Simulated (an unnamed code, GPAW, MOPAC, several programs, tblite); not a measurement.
## BP (honeycomb monolayer) from semi-empirical methods to plane-wave DFT

A free-standing honeycomb monolayer of BP, relaxed with r2SCAN in the unnamed code, was computed with several methods. In-plane lattice: a = 3.204 Å, b = 3.204 Å, γ = 120.0°; thickness between the outer nuclei 0.00 Å. B has 3 P at 1.85 Å; P has 3 B at 1.85 Å. No spin polarisation. The prototype was imposed, so other structures may be more stable.

```
CELL_PARAMETERS angstrom
3.20376 0.00000 0.00000
-1.60188 2.77454 0.00000
0.00000 0.00000 24.60000
ATOMIC_POSITIONS crystal
B 0.33333 0.66667 0.33333
P 0.66667 0.33333 0.33333
```
Two periodic directions, a and b.

Gaps and times are for a single point on this cell. Times are rough, from shared hosts (Arm Neoverse N1), and each method has its own mesh and cell size. PM6 (MOPAC): levels, charges or heat of formation failed a check of plausibility, so no values are given. PM6 (MOPAC), PM7 (MOPAC), GFN1-xTB (tblite), GFN2-xTB (tblite) treat a cluster of cells at its zone centre, which samples few k points: where these miss a band edge, the gap comes out too large for that reason alone. Gaps from k meshes are read at a limited set of points (mesh, symmetry points, PBE's band edges), so each method's own least gap may be somewhat smaller. xTB and the PM methods were fitted mostly to molecules, and can miss a solid's gap by electronvolts. Minimal bases can be far off for gaps. GLLB-SC's gap includes the derivative discontinuity. d marks a direct gap, i an indirect one (no mark: not told apart), a dash a value that wasn't computed or didn't pass its checks.

| method | kind | gap (eV) | atoms computed | processor time |
| --- | --- | --- | --- | --- |
| PM7 (MOPAC) | semi-empirical | 2.06 | 18 | – |
| PM6 (MOPAC) | semi-empirical | – | 18 | – |
| GFN1-xTB (tblite) | tight binding | 0.72 | 18 | – |
| GFN2-xTB (tblite) | tight binding | 0.83 | 18 | – |
| light PBE (260 eV and a coarse mesh) | light plane-wave | 0.90 d | 2 | 2.8 s |
| PBE/single zeta (GPAW) | small basis | 1.13 d | 2 | – |
| PBE | semilocal | 0.89 d | 2 | 11 s |
| GLLB-SC (GPAW) | model potential | 1.59 | 2 | – |
| r2SCAN | semilocal | 1.08 d | 2 | 30 s |

Against r2SCAN (1.08 eV) and with closed or daggered gaps left aside, the nearest gap at the points sampled is that of PBE/single zeta (GPAW) (+0.05 eV) and the farthest that of PM7 (MOPAC) (+0.98 eV). r2SCAN is only a yardstick of convenience: semilocal gaps usually lie below measured ones, which GLLB-SC and hybrids aim to mend.
